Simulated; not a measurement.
Input

```yaml
crystal:
  lattice:
    - [2.6171816759, 0.0, 0.0]
    - [0.0, 2.6171816759, 0.0]
    - [0.0, 0.0, 2.6171816759]
  atoms:
    - { symbol: Re, position: [0.0, 0.0, 0.0] }
hamiltonian:
  xc: blyp
  pseudopotentials:
    kind: paw
    paw:
      Re: "pseudopotentials/Re.paw"
basis:
  ecutwfc: 420
  fft_grid_basis: typed
kpoints:
  mp_grid: { grid: [20, 20, 20], shift: [0, 0, 0] }
magnetization:
  spin_polarized: false
scf:
  occupations: { method: fermi_dirac, width: 0.1 }
```

Output

```
Engine: dft, x86_64-unknown-linux-gnu
Pseudopotentials: kind: paw
Pseudopotential: Re, paw, valence charge 15, recommended cutoff 420 eV (normal) 
Functional definition: BLYP
  parameter beta = 0.0042
  parameter a = 0.04918
  parameter b = 0.132
  parameter c = 0.2533
  parameter d = 0.349
  exchange = b88_x(beta = beta)
  correlation = lyp_c(a = a, b = b, c = c, d = d)
Crystal: 1 atoms, lattice volume = 17.927 Å³
Basis set: ecut = 420 eV, 365 PW (Γ), exchange–correlation on 36×36×36 points (8 copies of the dense FFT grid, shifted against one another)
Bands: 12, of which v1, the nominal top of the filled ones, is band 8 counted from 1 (7 counted from 0)
Symmetry: 48 space group operations
Space group: Pm-3m (ITA 221), of the structure as read, at distance tolerance 2.6e-5 Å
k-points: 286 of 8000
Non-local potential: Re, projectors of the file, l = 0: 3, l = 1: 2, l = 2: 2, l = 3: 1
PAW form: soft (Blöchl's): semilocal exchange-correlation on the pseudo side does not see the compensation charge
PAW frozen core: Re, regenerated for the run's functional, and the local potential with it (the file was generated under x = pbe(κ = 0.804, μ = 0.2195149727645171), c = pbe(β = 0.06672455060314922))
PAW one-centre angular grid: Re, 590 points (default); XC on 64 Gauss nodes
Initial density: superposition of atomic densities (neutral atoms: chi_scale 0, normalization atom), corrected by the library's trained network
Initial wavefunctions: pseudopotential atomic-orbital guess
Functional: x = b88, c = lyp
SCF iter   1: F=—  HF=-10891.485278 eV  |F-HF|=—  |Δ(HF+E_count)|=         —  Δρ=1.17e-2  dr2=3.19e-2  ethr=1.77e-3  ⟨swp⟩=5.0  Hψ=19397  notcnv=0
SCF iter   2: F=—  HF=-10891.477832 eV  |F-HF|=—  |Δ(HF+E_count)|=   7.45e-3  Δρ=6.55e-3  dr2=1.02e-2  ethr=2.13e-4  ⟨swp⟩=1.0  Hψ=5720  notcnv=0
SCF iter   3: F=—  HF=-10891.474877 eV  |F-HF|=—  |Δ(HF+E_count)|=   2.96e-3  Δρ=5.76e-4  dr2=6.47e-5  ethr=6.78e-5  ⟨swp⟩=2.1  Hψ=4370  notcnv=0
SCF iter   4: F=—  HF=-10891.474891 eV  |F-HF|=—  |Δ(HF+E_count)|=   1.46e-5  Δρ=6.85e-5  dr2=3.94e-7  ethr=4.31e-7  ⟨swp⟩=2.1  Hψ=4453  notcnv=0
iter 5 did not close the SCF: its close was put off for the readings that it lacked (scf_convergence_deferred on its scf_iter line)
SCF iter   5: F=-10891.474891 eV  HF=-10891.474891 eV  |F-HF|=4.89e-9  |Δ(HF+E_count)|=   2.15e-7  Δρ=9.43e-6  dr2=8.63e-9  ethr=2.63e-9  ⟨swp⟩=2.2  Hψ=4652  notcnv=0
SCF iter   6: F=-10891.474891 eV  HF=-10891.474891 eV  |F-HF|=5.46e-11  |Δ(HF+E_count)|=   2.04e-9  Δρ=8.15e-7  dr2=7.42e-11  ethr=5.75e-11  ⟨swp⟩=1.0  Hψ=10049  notcnv=0
SCF 1 converged in 6 iterations: F = -10891.474891 eV  dr2 = 7.42e-11
SCF converged after 6 iterations
Free energy (F): -10891.474891 eV
Harris-Foulkes:  -10891.474891 eV  (|F-HF|=5.46e-11)
Internal energy: -10891.437674 eV  (E = F + TS)
E sigma→0 (E₀):  -10891.456283 eV
Entropy (-TS):   -0.037217 eV (-37.217 meV/atom)
Fermi energy:    19.895864 eV
--- Per-component energies (eV) ---
  E_band       = -135.443557
  E_kinetic    = 538.388617
  E_local      = -992.360308  (includes V_loc(G=0)·N_el)
  E_nonlocal   = 51.470464
  E_hartree    = 353.481512
  E_xc         = -397.519231
  E_vxc        = -295.850035  (∫ρ·V_xc dr)
  E_paw        = -8688.859970  (= ΣΔE_a)
  E_vpaw       = -144.055018  (= ΣTr[D̂ρ^β])
  E_aug_tail   = -0.000074  (compensation charges beyond the density's cutoff)
  E_ewald      = -1756.205462
  E_core_change = 0.166779  (= ΣΔE_core)
  E_smearing   = -0.037217  (= −TS)
  E_closure    = 0.000000  (closes the sum)
  Σ components = -10891.474891   (vs F -10891.474891, Δ=0.00e0)
```

Launched by

```sh
dft run input.yaml --threads 2 --pin off --max-ram 5120MiB --backend cpu --events-out ev --progress --plain --runs-dir out
```

On 2 threads of Intel(R) Xeon(R) Platinum 8259CL CPU @ 2.50GHz (Skylake/Cascade Lake) (shared host) this took about 1.9 s of wall time and 3.4 s of CPU time.
